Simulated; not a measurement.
**Polymorphs of HfPdSe4**

These are results of an electronic-structure code, DFT PBE, scalar-relativistic, plane waves, PAW, not measurements. All cells share a 420 eV cutoff and Γ-centred k meshes spaced at most about 0.3 Å⁻¹ (about 0.25 or finer for metals, 2π included). No spin polarisation.

Energies over the elements count from the elements' standard structures at the same level, with no fitted energy shifts.

All energies are static (0 K, no zero-point motion). Only the structures computed here compete, so a lower one can exist. Weakly bound directions are ill-defined at this level, which has no dispersion term (P-3m1, Cmmm), and this can change margins and order among such cells. These runs have no spin–orbit coupling, which can matter for Hf. Kohn–Sham gaps at this level usually fall short of measured ones. The reference form of Se is held partly by dispersion forces, which this level lacks.

Invented guesses were relaxed alike, and ends that match in structure were merged. ΔE counts from the first row. Coordination counts Se atoms around Hf and Pd (those within 1.25 times the shortest such distance or 1.15 times the sum of covalent radii; a plus sign parts nearer from farther groups; the shortest distance is added where it is long for a bond). The ends were matched against large subsets of the Crystallography Open Database and the Materials Project, so a missing match doesn't prove that a structure is unreported.

| # | reached from | type and space group | atoms | Å³/atom | coordination | ΔE (meV/atom) | gap on mesh (eV) | in databases |
| --- | --- | --- | --- | --- | --- | --- | --- | --- |
| 1 | TaTiTe4 type (P-3m1) | P-3m1 (No. 164) | 6 | 27.3 | Hf 6, Pd 6 | 0 | 0.56 | no match |
| 2 | MnFeSn4 type (I422) | I422 (No. 97) | 6 | 20.1 | Hf 8, Pd 8 | 369 | 0.00 | no match |
| 3 | CeAlNi4 type (Cmmm) | Cmmm (No. 65) | 6 | 25.5 | Hf 6, Pd 4 | 861 | 0.00 | no match |
| 4 | RbAlF4 type (P4/mmm) | P4/mmm (No. 123) | 6 | 33.3 | Hf 6, Pd 8+8 from 3.8 Å | 1094 | 0.00 | no match |
| 5 | TbInCu4 type (F-43m) | F-43m (No. 216) | 6 | 20.3 | Hf 12, Pd 12 from 3.3 Å | 1323 | 0.00 | no match |

The lowest: Space group P-3m1 (No. 164), trigonal, a = 3.755 Å, c = 13.430 Å. Hf has 6 Se at 2.68 Å; Pd has 6 Se at 2.53 Å; Se on its first site is surrounded by 3 Hf at 2.68 Å; Se on its second site is surrounded by 3 Pd at 2.53 Å. Its energy over the elements is −0.798 eV/atom. It lies below the elements, which doesn't yet make it stable against other compounds or structures. An observed structure of this formula, if there is one, may be missing.

Space group P-3m1 (No. 164). a = 3.755 Å, b = 3.755 Å, c = 13.430 Å, α = 90.00°, β = 90.00°, γ = 120.00°
| atom | site | symmetry | x | y | z |
| --- | --- | --- | --- | --- | --- |
| Hf | 1a | -3m. | 0.0000 | 0.0000 | 0.0000 |
| Pd | 1b | -3m. | 0.0000 | 0.0000 | 0.5000 |
| Se | 2d | 3m. | 0.6667 | 0.3333 | 0.8821 |
| Se | 2d | 3m. | 0.6667 | 0.3333 | 0.4033 |

The second: Space group I422 (No. 97), tetragonal, a = 6.180 Å, c = 6.326 Å. Hf is surrounded by 8 Se at 2.79 Å and 2 Pd at 3.16 Å; Pd has 8 Se at 2.79 Å and 2 Hf at 3.16 Å; Se is surrounded by 2 Hf at 2.79 Å, 2 Pd at 2.79 Å and 1 Se at 2.96 Å. Counting Se atoms around Hf and Pd, the first has Hf 6, Pd 6 and the second has Hf 8, Pd 8. Shaken at random and relaxed again, row 1 came back. Cells without such a test can be saddle points. Some structure types and database cells were kept out of the candidates from the start, so a known form may be missing.
